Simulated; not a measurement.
Theory: DFT PBE, scalar-relativistic, plane waves, PAW. All cells share a 420 eV cutoff and Γ-centred k meshes spaced at most about 0.3 Å⁻¹ (2π included). No spin polarisation in the final relaxations.

These are static total energies at zero pressure. All come from trial cells, and lower structures may exist.

**Question.** These unrelaxed guesses for SnS2 are each relaxed within their symmetry. Order them by the energy at which they end, lowest first.
A.

```
Sn S
1.0
     3.03056   -3.10826    0.00000
     3.03056    3.10826    0.00000
     0.00000    0.00000    6.53459
Sn S
2 4
Direct
  0.09617 0.09617 0.00000
  0.90383 0.90383 0.50000
  0.40725 0.06415 0.66924
  0.59275 0.93585 0.16924
  0.93585 0.59275 0.83076
  0.06415 0.40725 0.33076
```

B.

```
Sn S
1.0
     3.21173   -3.31271    0.00000
     3.21173    3.31271    0.00000
     0.00000    0.00000    6.05726
Sn S
2 4
Direct
  0.65608 0.34392 0.78564
  0.34392 0.65608 0.28564
  0.35729 0.15599 0.10712
  0.64271 0.84401 0.60712
  0.15599 0.35729 0.60712
  0.84401 0.64271 0.10712
```

**Answer.** A (ends in P-4m2, 0 meV/atom), B (ends in Cmc2_1, 202 meV/atom).

No dispersion correction is applied, so the spacing and binding between layers, chains or molecules are poorly described (P-4m2), and this can change margins and order among such cells. Cells relaxed within their symmetry can be saddle points. The part of the Crystallography Open Database at hand lists SnS2 in space group No. 164, which no cell shown has. Some structure types and database cells were kept out of the candidates from the start, so a known form may be missing.

Of two of the runs behind this (PBE cell relaxation; inputs of 3 to 6 atoms), the shorter took 85 s of wall time and the longer 3.6 min, on one thread of Arm Neoverse V1 or Arm Neoverse V2. Launch command: `dft run input.yaml --threads 1 --pin off --max-ram 2560MiB --backend cpu --events-out ev --progress --plain --runs-dir out`. The hosts were shared, so the times are rough. The program was a development build.
